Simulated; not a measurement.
**MgSe (zincblende): G0W0 against its settings**

MgSe (zincblende), relaxed with r2SCAN; one-shot G0W0 without spin-orbit coupling. The calculation is spin-unpolarised, and the structure need not be a phase that has been made.

```
CELL_PARAMETERS angstrom
0.00000 2.97354 2.97354
2.97354 0.00000 2.97354
2.97354 2.97354 0.00000
ATOMIC_POSITIONS crystal
Mg 0.00000 0.00000 0.00000
Se 0.25000 0.25000 0.25000
```

Gaps are read over the mesh points alone. G0W0 values are finite-basis, finite-mesh values.

| start | potentials | frequency model | mesh | empty bands | screening cutoff (eV) | Kohn-Sham gap (eV) | G0W0 gap (eV) | rough cost |
| --- | --- | --- | --- | --- | --- | --- | --- | --- |
| PBE | PAW | contour deformation | 4×4×4 | 85 | 80 | 2.64 | 3.98 | 14 core-seconds |
| PBE | PAW | contour deformation | 4×4×4 | 197 | 140 | 2.64 | 4.09 | 50 core-seconds |
| PBE | PAW | contour deformation | 4×4×4 | 363 | 210 | 2.64 | 4.13 | 4 core-minutes |
| HSE06 | PAW | contour deformation | 4×4×4 | 197 | 140 | 3.63 | 4.60 | 120 core-seconds |
| LDA | PAW | contour deformation | 4×4×4 | 197 | 140 | 2.37 | 3.93 | 60 core-seconds |
| r2SCAN | PAW | contour deformation | 4×4×4 | 197 | 140 | 3.33 | 4.44 | 70 core-seconds |
| PBE | PAW | Godby-Needs pole | 4×4×4 | 197 | 140 | 2.64 | 4.10 | 60 core-seconds |
| PBE | PAW | contour deformation | 6×6×6 | 85 | 80 | 2.65 | 4.00 | 80 core-seconds |
| PBE | norm-conserving | contour deformation | 4×4×4 | 197 | 140 | 2.63 | 4.06 | 2.2 core-minutes |

G0W0 moves the gap on the mesh from 2.64 eV (PBE) to 4.13 eV (direct at Γ). Renormalisation factors Z lie between 0.76 and 0.81.

Raising bands and cutoff together moves the gap by +0.11 eV (80 to 140 eV), then +0.04 eV (140 to 210 eV); the last step is still large, so the basis limit isn't reached. Starting from HSE06 (3.63 eV against PBE's 2.64 eV) gives 4.60 eV, +0.51 eV from G0W0@PBE at the same screening cutoff. Starting from LDA (2.37 eV against PBE's 2.64 eV) gives 3.93 eV, -0.16 eV from G0W0@PBE at the same screening cutoff. Starting from r2SCAN (3.33 eV against PBE's 2.64 eV) gives 4.44 eV, +0.35 eV from G0W0@PBE at the same screening cutoff. The Godby-Needs plasmon pole differs from contour deformation by +0.01 eV. A 6×6×6 mesh in place of 4×4×4 changes the opening over PBE by +0.01 eV (the gap on the mesh by +0.02 eV). Norm-conserving potentials (wave cutoff 1170 eV against 420 eV) shift the quasiparticle gap by -0.03 eV and the PBE gap by -0.01 eV. r2SCAN runs take a wave cutoff of 500 eV.

Hardware for the timed runs behind this: 2 threads of Arm Neoverse V1. The hosts were shared, and the program was a development build.
